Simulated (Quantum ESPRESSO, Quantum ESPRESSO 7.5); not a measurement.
## 2H-WS2, 1 layer, rectangular cell: a series in strain along the second axis

Wanted: a table for 2H-WS2, 1 layer, rectangular cell against strain along the second axis, and what can be fitted to it.

Method: plane-wave DFT, PBE, GBRV ultrasoft pseudopotentials, in Quantum ESPRESSO 7.5.

This is a report of a sequence of runs, with most program output left out.

## 1. The starting structure

The cell holds 6 atoms: 4 S and 2 W. Its edges and angles: a = 3.180 Å, b = 5.508 Å, c = 18.476 Å, α = 90.0°, β = 90.0°, γ = 90.0°. It derives from WS2. Vacuum lies along c.

Coordinates:

```cif
data_structure
_symmetry_space_group_name_H-M 'P 1'
_symmetry_Int_Tables_number 1
_cell_length_a 3.1800
_cell_length_b 5.5079
_cell_length_c 18.4756
_cell_angle_alpha 90.000
_cell_angle_beta 90.000
_cell_angle_gamma 90.000
_cell_volume 323.60
loop_
_atom_site_label
_atom_site_type_symbol
_atom_site_fract_x
_atom_site_fract_y
_atom_site_fract_z
_atom_site_occupancy
S1 S 0.00000 0.33333 0.40594 1
S2 S 0.50000 0.83333 0.40594 1
W3 W 0.00000 0.00000 0.50000 1
W4 W 0.50000 0.50000 0.50000 1
S5 S 0.00000 0.33333 0.59406 1
S6 S 0.50000 0.83333 0.59406 1
```

Set-up: Cell and atoms are first relaxed; each strained cell is then held, the other axis too, and the atoms relax in it. A periodic run with 15 Å of vacuum in the starting cell gives the vacuum levels, and bands follow along a path.

Members -2, -1, 0, 1 and 2 took the same steps and show in the table alone.

## 2. Variable-cell relaxation of the reference

What the set-up leaves free in this member is relaxed.

The input, ref.relax.in:

```
&control
  prefix = 'ref.relax'
  outdir = './out'
  pseudo_dir = './pseudo'
  nstep = 80
  forc_conv_thr = 0.0004
  calculation = 'vc-relax'
  etot_conv_thr = 1e-06
/
&system
  ibrav = 0
  nat = 6
  ntyp = 2
  ecutwfc = 50
  ecutrho = 250
  occupations = 'smearing'
  smearing = 'fd'
  degauss = 0.004
/
&electrons
  conv_thr = 1e-09
  mixing_beta = 0.4
  electron_maxstep = 120
  mixing_mode = 'plain'
/
&ions
/
&cell
  cell_dofree = '2Dxy'
  press_conv_thr = 0.3
/
ATOMIC_SPECIES
  S   32.0600  s_pbe_v1.4.uspp.F.UPF
  W   183.8400  w_pbe_v1.2.uspp.F.UPF
CELL_PARAMETERS angstrom
  3.18000000000000 0.00000000000000 0.00000000000000
  0.00000000000000 5.50792156806903 0.00000000000000
  0.00000000000000 0.00000000000000 18.47562023241895
ATOMIC_POSITIONS crystal
  S   0.999999999900 0.333333333400 0.405940363877
  S   0.500000000000 0.833333333300 0.405940363877
  W   0.000000000000 0.000000000000 0.500000000000
  W   0.500000000000 0.500000000000 0.500000000000
  S   0.999999999900 0.333333333400 0.594059636123
  S   0.500000000000 0.833333333300 0.594059636123
K_POINTS automatic
  10 6 1 0 0 0
```

Command:

```
> OMP_NUM_THREADS=1 mpirun -n 4 pw.x -nk 4 -in ref.relax.in > ref.relax.out
```

It took 14 min on 4 MPI ranks of Arm Neoverse V1, shared host; peak memory 1.6 GiB; 56 min of CPU time.

The steps of the relaxation:

| step | energy less that of the first step (eV) | largest force (eV/Å) | volume (Å³) |
| --- | --- | --- | --- |
| 1 | 0.0000 | 2.5591 | 323.60 |
| 2 | -0.4946 | 1.7936 | 320.84 |
| 3 | -0.8079 | 0.7979 | 318.53 |
| 4 | -0.8741 | 0.0572 | 318.01 |
| 5 | -0.8814 | 0.0206 | 319.14 |
| 6 | -0.8893 | 0.0450 | 320.85 |
| 7 | -0.8961 | 0.0335 | 323.42 |
| 8 | -0.8971 | 0.0072 | 324.85 |
| 9 | -0.8972 | 0.0017 | 324.87 |
| 10 | -0.8976 | 0.0017 | 324.87 |

| cell as run | before | after | change |
| --- | --- | --- | --- |
| a (Å) | 3.180 | 3.186 | +0.2 % |
| b (Å) | 5.508 | 5.519 | +0.2 % |

The atoms that moved most (Å, along periodic axes as changes of fractional coordinates times the final cell, across vacuum about the mean position):

| atom | dx | dy | dz | length |
| --- | --- | --- | --- | --- |
| S6 | 0.000 | 0.000 | -0.165 | 0.165 |
| S2 | 0.000 | 0.000 | 0.165 | 0.165 |
| S1 | 0.000 | 0.000 | 0.165 | 0.165 |
| S5 | 0.000 | 0.000 | -0.165 | 0.165 |

Final coordinates:

```xyz
6
Lattice="3.1862 0.0000 0.0000 0.0000 5.5188 0.0000 0.0000 0.0000 18.4756" Properties=species:S:1:pos:R:3
S     3.1862    1.8396    7.6648
S     1.5931    4.5990    7.6648
W     0.0000    0.0000    9.2378
W     1.5931    2.7594    9.2378
S     3.1862    1.8396   10.8108
S     1.5931    4.5990   10.8108
```

 The last row is no step: it is a fresh SCF in the final cell with a new plane-wave basis, -0 meV from the row before.

This step gave:

```
free energy  : -5646.9120 eV
Fermi energy : 0.7406 eV
```

## 3. Relaxation with pw.x, -4 %

The input, m0.relax.in:

```
&control
  prefix = 'm0.relax'
  outdir = './out'
  pseudo_dir = './pseudo'
  nstep = 40
  forc_conv_thr = 0.0003
  calculation = 'relax'
  tstress = .true.
/
&system
  ibrav = 0
  nat = 6
  ntyp = 2
  ecutwfc = 50
  ecutrho = 250
  occupations = 'smearing'
  smearing = 'fd'
  degauss = 0.002
/
&electrons
  conv_thr = 1e-09
  mixing_beta = 0.4
  electron_maxstep = 120
  mixing_mode = 'plain'
/
&ions
/
ATOMIC_SPECIES
  S   32.0600  s_pbe_v1.4.uspp.F.UPF
  W   183.8400  w_pbe_v1.2.uspp.F.UPF
CELL_PARAMETERS angstrom
  3.18620864300000 0.00000000000000 0.00000000000000
  0.00000000000000 5.29801667808000 0.00000000000000
  0.00000000000000 0.00000000000000 18.47562023200000
ATOMIC_POSITIONS crystal
  S   0.999999999900 0.333332935400 0.414858813600
  S   0.500000000000 0.833332916800 0.414858819500
  W   0.000000000000 0.000000826800 0.500000000000
  W   0.500000000000 0.500000802000 0.500000000000
  S   0.999999999900 0.333332935400 0.585141186400
  S   0.500000000000 0.833332916800 0.585141180500
K_POINTS automatic
  10 6 1 0 0 0
```

Command:

```
> OMP_NUM_THREADS=1 mpirun -n 4 pw.x -nk 4 -in m0.relax.in > m0.relax.out
```

Elapsed: 6.2 min, on 4 MPI ranks; peak memory 1.6 GiB; 25 min of CPU time.

Relaxation path:

| step | energy less that of the first step (eV) | largest force (eV/Å) |
| --- | --- | --- |
| 1 | 0.0000 | 0.5102 |
| 2 | -0.0194 | 0.2672 |
| 3 | -0.0262 | 0.0552 |
| 4 | -0.0265 | 0.0290 |
| 5 | -0.0265 | 0.0037 |

The atoms that moved most (Å):

| atom | dx | dy | dz | length |
| --- | --- | --- | --- | --- |
| S6 | 0.000 | 0.005 | 0.023 | 0.023 |
| S2 | 0.000 | 0.005 | -0.023 | 0.023 |
| S5 | 0.000 | 0.005 | 0.023 | 0.023 |
| S1 | 0.000 | 0.005 | -0.023 | 0.023 |
| W3 | 0.000 | -0.010 | 0.000 | 0.010 |
| W4 | 0.000 | -0.010 | 0.000 | 0.010 |

The relaxed structure:

```xyz
6
Lattice="3.1862 0.0000 0.0000 0.0000 5.2980 0.0000 0.0000 0.0000 18.4756" Properties=species:S:1:pos:R:3
S     3.1862    1.7708    7.6419
S     1.5931    4.4198    7.6419
W     0.0000   -0.0095    9.2378
W     1.5931    2.6395    9.2378
S     3.1862    1.7708   10.8337
S     1.5931    4.4198   10.8337
```

The relaxation lowers the energy by 4 meV an atom.

Read from the output:

| Item | Value |
| --- | --- |
| free energy | -5646.7672 eV |
| Fermi energy | 0.9374 eV |

## 4. SCF with pw.x, -4 %

The self-consistent run of this member.

The input, m0.scf.in:

```
&control
  prefix = 'm0.scf'
  outdir = './out'
  pseudo_dir = './pseudo'
  calculation = 'scf'
  tprnfor = .true.
/
&system
  ibrav = 0
  nat = 6
  ntyp = 2
  ecutwfc = 40
  ecutrho = 200
  occupations = 'smearing'
  smearing = 'fd'
  degauss = 0.002
  nbnd = 30
/
&electrons
  conv_thr = 1e-09
  mixing_beta = 0.4
  electron_maxstep = 120
  mixing_mode = 'plain'
/
ATOMIC_SPECIES
  S   32.0600  s_pbe_v1.4.uspp.F.UPF
  W   183.8400  w_pbe_v1.2.uspp.F.UPF
CELL_PARAMETERS angstrom
  3.18620864300000 0.00000000000000 0.00000000000000
  0.00000000000000 5.29801667808000 0.00000000000000
  0.00000000000000 0.00000000000000 18.47562023200000
ATOMIC_POSITIONS crystal
  S   0.999999999900 0.334229740600 0.413619222600
  S   0.500000000000 0.834229783500 0.413619218800
  W   0.000000000000 -0.001792859600 0.500000000000
  W   0.500000000000 0.498207144600 0.500000000000
  S   0.999999999900 0.334229740600 0.586380777400
  S   0.500000000000 0.834229783500 0.586380781200
K_POINTS automatic
  10 6 1 0 0 0
```

Command:

```
> OMP_NUM_THREADS=1 mpirun -n 4 pw.x -nk 4 -in m0.scf.in > m0.scf.out
```

Wall time 58 s (4 MPI ranks); peak memory 1.1 GiB.

This step gave:

| Quantity | Value |
| --- | --- |
| free energy | -5646.6246 eV |
| Fermi energy | 1.105 eV |
| valence top, on the run's zero | 0.06176 eV |
| conduction bottom, on the run's zero | 2.021 eV |
| gap by band count | 1.959 eV |

## 5. Electrostatic potential, -4 %

plot_num = 11 writes the bare and Hartree potential, from which vacuum levels or, in a crystal, the mean potential are read.

The input, m0.pot.in:

```
&inputpp
  prefix = 'm0.scf'
  outdir = './out'
  filplot = 'm0.pot.dat'
  plot_num = 11
/
```

Command:

```
> OMP_NUM_THREADS=1 mpirun -n 4 pp.x -in m0.pot.in > m0.pot.out
```

Wall time 1.2 s (4 MPI ranks); peak memory 0.19 GiB; 4.7 s of CPU time.

This step gave:

| Property | Result |
| --- | --- |
| slope of the potential above | 7.07e-5 eV/Å |
| upper vacuum line continued to the top atoms, over the valence top | 5.654 eV |
| slope of the potential below | -5.91e-5 eV/Å |
| lower vacuum line continued to the bottom atoms, over the valence top | 5.654 eV |
| vacuum level at the upper face over the valence top of the mesh | 5.654 eV |
| vacuum level at the lower face over the valence top of the mesh | 5.654 eV |

Electrostatic potential energy of an electron; zero at the highest filled level of the SCF mesh. The potential energy, planar mean by z:

z (Å), potential energy, planar mean (eV) and a bar from the least value:
```
      0.0        5.7 ##############################
      0.5        5.7 ##############################
      1.0        5.7 ##############################
      1.5        5.7 ##############################
      2.0        5.7 ##############################
      2.5        5.7 ##############################
      3.0        5.7 ##############################
      3.5        5.7 ##############################
      4.0        5.7 ##############################
      4.5        5.7 ##############################
      5.0        5.6 ##############################
      5.5        5.6 ##############################
      6.0        5.4 ##############################
      6.5        4.2 ############################
      7.0       -1.3 ###################
      7.5      -12.9 
      8.0      -10.4 ####
      8.5       -6.8 ##########
      9.0      -11.9 ##
      9.5      -11.7 ##
     10.0       -6.7 ##########
     10.5      -10.9 ###
     11.0      -12.5 #
     11.5       -0.8 ####################
     12.0        4.3 ############################
     12.5        5.4 ##############################
     13.0        5.6 ##############################
     13.5        5.6 ##############################
     14.0        5.7 ##############################
     14.5        5.7 ##############################
     15.0        5.7 ##############################
     15.5        5.7 ##############################
     16.0        5.7 ##############################
     16.5        5.7 ##############################
     17.0        5.7 ##############################
     17.5        5.7 ##############################
     18.0        5.7 ##############################
```

## 6. Band structure, -4 %

Bands along a path place the edges.

m0.bands.in, as its differences from the input of step 4:

```diff
@@ -1,7 +1,6 @@
 &control
-  prefix = 'm0.scf'
+  prefix = 'm0.bands'
   outdir = './out'
   pseudo_dir = './pseudo'
-  calculation = 'scf'
-  tprnfor = .true.
+  calculation = 'bands'
 /
@@ -16,6 +15,6 @@
   degauss = 0.002
-  nbnd = 30
+  nbnd = 32
 /
 &electrons
-  conv_thr = 1e-09
+  conv_thr = 1e-07
   mixing_beta = 0.4
@@ -38,3 +37,8 @@
   S   0.500000000000 0.834229783500 0.586380781200
-K_POINTS automatic
-  10 6 1 0 0 0
+K_POINTS crystal_b
+5
+  0.0000000000 0.0000000000 0.0000000000 12
+  0.5000000000 0.0000000000 0.0000000000 12
+  0.5000000000 0.5000000000 0.0000000000 12
+  0.0000000000 0.5000000000 0.0000000000 12
+  0.0000000000 0.0000000000 0.0000000000 1
```

Command:

```
> cp -r out/m0.scf.save out/m0.bands.save
> cp out/m0.scf.xml out/m0.bands.xml
> OMP_NUM_THREADS=1 mpirun -n 4 pw.x -nk 4 -in m0.bands.in > m0.bands.out
```

The job ended after 80 s (4 MPI ranks; peak memory 0.49 GiB).

Numbers from this step:

```
valence top, on the run's zero       : 0.1056 eV
conduction bottom, on the run's zero : 1.985 eV
gap by band count                    : 1.879 eV
```

Band numbers count within the set of bands kept for display. The electronic bands at the labelled points (eV, zero at the highest filled level of the SCF mesh; v1 is the highest filled band, c1 the lowest empty one):

| point | v4 | v3 | v2 | v1 | c1 | c2 | c3 | c4 |
| --- | --- | --- | --- | --- | --- | --- | --- | --- |
| Γ | -1.36 | -1.24 | -0.82 | -0.29 | 2.91 | 2.95 | 3.18 | 3.25 |
| halfway | -2.00 | -1.28 | -0.69 | -0.13 | 2.06 | 2.45 | 2.73 | 3.07 |
| X | -2.07 | -2.07 | -0.43 | -0.43 | 2.46 | 2.46 | 3.29 | 3.29 |
| halfway | -2.23 | -2.23 | -0.52 | -0.52 | 2.83 | 2.83 | 3.31 | 3.31 |
| S | -1.05 | -1.05 | -0.91 | -0.91 | 3.03 | 3.03 | 3.54 | 3.54 |
| halfway | -1.62 | -1.62 | -0.96 | -0.96 | 2.10 | 2.10 | 3.20 | 3.20 |
| Y | -1.70 | -1.70 | -0.87 | -0.87 | 2.28 | 2.28 | 2.45 | 2.45 |
| halfway | -1.50 | -1.23 | -1.15 | -0.36 | 2.68 | 2.71 | 2.81 | 2.82 |
| Γ | -1.36 | -1.24 | -0.82 | -0.29 | 2.91 | 2.95 | 3.18 | 3.25 |

Along this path the valence top lies between Γ and X and the conduction bottom between S and Y.

## 7. Relaxation with pw.x, -3 %

The input, m1.relax.in:

```
&control
  prefix = 'm1.relax'
  outdir = './out'
  pseudo_dir = './pseudo'
  nstep = 40
  forc_conv_thr = 0.0003
  calculation = 'relax'
  tstress = .true.
/
&system
  ibrav = 0
  nat = 6
  ntyp = 2
  ecutwfc = 50
  ecutrho = 250
  occupations = 'smearing'
  smearing = 'fd'
  degauss = 0.002
/
&electrons
  conv_thr = 1e-09
  mixing_beta = 0.4
  electron_maxstep = 120
  mixing_mode = 'plain'
/
&ions
/
ATOMIC_SPECIES
  S   32.0600  s_pbe_v1.4.uspp.F.UPF
  W   183.8400  w_pbe_v1.2.uspp.F.UPF
CELL_PARAMETERS angstrom
  3.18620864300000 0.00000000000000 0.00000000000000
  0.00000000000000 5.35320435181000 0.00000000000000
  0.00000000000000 0.00000000000000 18.47562023200000
ATOMIC_POSITIONS crystal
  S   0.999999999900 0.333332935400 0.414858813600
  S   0.500000000000 0.833332916800 0.414858819500
  W   0.000000000000 0.000000826800 0.500000000000
  W   0.500000000000 0.500000802000 0.500000000000
  S   0.999999999900 0.333332935400 0.585141186400
  S   0.500000000000 0.833332916800 0.585141180500
K_POINTS automatic
  10 6 1 0 0 0
```

Command:

```
> OMP_NUM_THREADS=1 mpirun -n 4 pw.x -nk 4 -in m1.relax.in > m1.relax.out
```

Run time: 6.1 min. Hardware: 4 MPI ranks; peak memory 1.6 GiB.

Step by step:

| step | energy less that of the first step (eV) | largest force (eV/Å) |
| --- | --- | --- |
| 1 | 0.0000 | 0.3721 |
| 2 | -0.0103 | 0.2007 |
| 3 | -0.0142 | 0.0404 |
| 4 | -0.0144 | 0.0205 |
| 5 | -0.0144 | 0.0020 |

The atoms that moved most (Å):

| atom | dx | dy | dz | length |
| --- | --- | --- | --- | --- |
| S5 | 0.000 | 0.003 | 0.017 | 0.017 |
| S1 | 0.000 | 0.003 | -0.017 | 0.017 |
| S6 | 0.000 | 0.003 | 0.017 | 0.017 |
| S2 | 0.000 | 0.003 | -0.017 | 0.017 |
| W4 | 0.000 | -0.007 | 0.000 | 0.007 |
| W3 | 0.000 | -0.007 | 0.000 | 0.007 |

Final coordinates:

```xyz
6
Lattice="3.1862 0.0000 0.0000 0.0000 5.3532 0.0000 0.0000 0.0000 18.4756" Properties=species:S:1:pos:R:3
S     3.1862    1.7879    7.6477
S     1.5931    4.4645    7.6477
W     0.0000   -0.0069    9.2378
W     1.5931    2.6697    9.2378
S     3.1862    1.7879   10.8279
S     1.5931    4.4645   10.8279
```

The relaxation lowers the energy by 2 meV an atom.

Numbers from this step:

- free energy: -5646.8313 eV
- Fermi energy: 0.8324 eV

## 8. Self-consistent run, -3 %

The input, m1.scf.in:

```
&control
  prefix = 'm1.scf'
  outdir = './out'
  pseudo_dir = './pseudo'
  calculation = 'scf'
  tprnfor = .true.
/
&system
  ibrav = 0
  nat = 6
  ntyp = 2
  ecutwfc = 40
  ecutrho = 200
  occupations = 'smearing'
  smearing = 'fd'
  degauss = 0.002
  nbnd = 30
/
&electrons
  conv_thr = 1e-09
  mixing_beta = 0.4
  electron_maxstep = 120
  mixing_mode = 'plain'
/
ATOMIC_SPECIES
  S   32.0600  s_pbe_v1.4.uspp.F.UPF
  W   183.8400  w_pbe_v1.2.uspp.F.UPF
CELL_PARAMETERS angstrom
  3.18620864300000 0.00000000000000 0.00000000000000
  0.00000000000000 5.35320435181000 0.00000000000000
  0.00000000000000 0.00000000000000 18.47562023200000
ATOMIC_POSITIONS crystal
  S   0.999999999900 0.333981376000 0.413933757600
  S   0.500000000000 0.833981358800 0.413933780800
  W   0.000000000000 -0.001296047100 0.500000000000
  W   0.500000000000 0.498703910500 0.500000000000
  S   0.999999999900 0.333981376000 0.586066242400
  S   0.500000000000 0.833981358800 0.586066219200
K_POINTS automatic
  10 6 1 0 0 0
```

Command:

```
> OMP_NUM_THREADS=1 mpirun -n 4 pw.x -nk 4 -in m1.scf.in > m1.scf.out
```

Elapsed: 61 s, on 4 MPI ranks; peak memory 0.97 GiB.

This step gave:

- free energy: -5646.6883 eV
- Fermi energy: 1.011 eV
- valence top, on the run's zero: -0.01345 eV
- conduction bottom, on the run's zero: 1.977 eV
- gap by band count: 1.991 eV

## 9. Relaxation with pw.x, 3 %

The input, m7.relax.in:

```
&control
  prefix = 'm7.relax'
  outdir = './out'
  pseudo_dir = './pseudo'
  nstep = 40
  forc_conv_thr = 0.0003
  calculation = 'relax'
  tstress = .true.
/
&system
  ibrav = 0
  nat = 6
  ntyp = 2
  ecutwfc = 50
  ecutrho = 250
  occupations = 'smearing'
  smearing = 'fd'
  degauss = 0.002
/
&electrons
  conv_thr = 1e-09
  mixing_beta = 0.4
  electron_maxstep = 120
  mixing_mode = 'plain'
/
&ions
/
ATOMIC_SPECIES
  S   32.0600  s_pbe_v1.4.uspp.F.UPF
  W   183.8400  w_pbe_v1.2.uspp.F.UPF
CELL_PARAMETERS angstrom
  3.18620864300000 0.00000000000000 0.00000000000000
  0.00000000000000 5.68433039419000 0.00000000000000
  0.00000000000000 0.00000000000000 18.47562023200000
ATOMIC_POSITIONS crystal
  S   0.999999999900 0.333332935400 0.414858813600
  S   0.500000000000 0.833332916800 0.414858819500
  W   0.000000000000 0.000000826800 0.500000000000
  W   0.500000000000 0.500000802000 0.500000000000
  S   0.999999999900 0.333332935400 0.585141186400
  S   0.500000000000 0.833332916800 0.585141180500
K_POINTS automatic
  10 6 1 0 0 0
```

Command:

```
> OMP_NUM_THREADS=1 mpirun -n 4 pw.x -nk 4 -in m7.relax.in > m7.relax.out
```

It took 6.5 min on 4 MPI ranks; peak memory 1.7 GiB.

The steps of the relaxation:

| step | energy less that of the first step (eV) | largest force (eV/Å) |
| --- | --- | --- |
| 1 | 0.0000 | 0.3213 |
| 2 | -0.0075 | 0.1981 |
| 3 | -0.0115 | 0.0610 |
| 4 | -0.0119 | 0.0111 |
| 5 | -0.0119 | 0.0045 |

The atoms that moved most (Å):

| atom | dx | dy | dz | length |
| --- | --- | --- | --- | --- |
| S2 | 0.000 | -0.003 | 0.017 | 0.017 |
| S6 | 0.000 | -0.003 | -0.017 | 0.017 |
| S5 | 0.000 | -0.003 | -0.017 | 0.017 |
| S1 | 0.000 | -0.003 | 0.017 | 0.017 |
| W3 | 0.000 | 0.006 | 0.000 | 0.006 |
| W4 | 0.000 | 0.006 | 0.000 | 0.006 |

Final coordinates:

```xyz
6
Lattice="3.1862 0.0000 0.0000 0.0000 5.6843 0.0000 0.0000 0.0000 18.4756" Properties=species:S:1:pos:R:3
S     3.1862    1.8918    7.6815
S     1.5931    4.7340    7.6815
W     0.0000    0.0059    9.2378
W     1.5931    2.8481    9.2378
S     3.1862    1.8918   10.7941
S     1.5931    4.7340   10.7941
```

The relaxation lowers the energy by 2 meV an atom.

Read from the output:

| Quantity | Value |
| --- | --- |
| free energy | -5646.8482 eV |
| Fermi energy | 0.4748 eV |

[end of part 1 of 2]

[Logs are printed without paths, hosts, clocks, repeated set-up lines and the standing remarks that a program may print on its own settings, such as how far it seeks lower states.]

[Hosts, paths, dates, database ids (printed as entryN), source tags and the programs' standing remarks are cut or masked in the printed files.]

[Maps of the electrostatic potential energy from the unnamed code leave out the sawtooth potential of an applied field or a dipole correction, so their vacuum need not be flat; planar profiles and work functions include it.]
